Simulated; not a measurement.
Level of theory: DFT, PBE, scalar-relativistic, no spin polarisation; plane waves to 420 eV with PAW datasets, 8×8×8 k-mesh, Gaussian smearing of 0.05 eV; PAW files: the program's generated set soft_2.

A crystal of composition XOs2, relaxed at this level of theory, gives this pattern between 10° and 80°.

Cu Kα1 powder pattern (kinematic, no thermal factors).
2θ (°) (relative intensity): 19.90 (2), 32.77 (31), 38.63 (100), 40.42 (35), 47.02 (3), 58.50 (13), 62.43 (34), 68.69 (29), 78.22 (6)

Which lattice and cell does the pattern come from?

Cubic, space group Fd-3m (No. 227), a = 7.723 Å, b = 7.723 Å, c = 7.723 Å, α = 90.00°, β = 90.00°, γ = 90.00°. The line positions fix the lattice at most, not the space group, and lines under 1 % of the strongest aren't listed; this is the group of the computed cell.

The calculation on XOs2, where X is one element, gave:

```yaml
Band_gap: zero (metallic)
Density_of_states_at_the_Fermi_level: about 0.7 states/(eV·atom)
Bader_charges: X 1.53; Os -0.77 e
f_electrons_orthogonalised_atomic_orbitals: X 0.74
Formation_energy_from_the_elements_0_K_uncorrected: -0.23 eV/atom
Bulk_modulus_Birch–Murnaghan: 211 GPa
Pressure_derivative_B0′: 4.3
```

Sites: X on 8a, Os on 16d.

Which element is X?
A. Pa
B. Th
C. Ac
D. Ra

B. X is Th, so the compound is ThOs2.

The start was a prototype's sites filled with these elements; the Crystallography Open Database holds the compound in this structure.

Spin–orbit coupling, which matters for such heavy elements, is left out.

Timing: 8 of the runs behind this (PBE single point; inputs of 6 atoms) needed 3 to 27 s of wall time each (median 3.4 s), on 4 threads of Arm Neoverse V1. Launch command: `dft run input.yaml --threads 4 --pin off --max-ram 8192MiB --backend cpu --events-out ev --progress --plain --runs-dir out`. The hosts were shared, so the times are rough. The program was a development build.
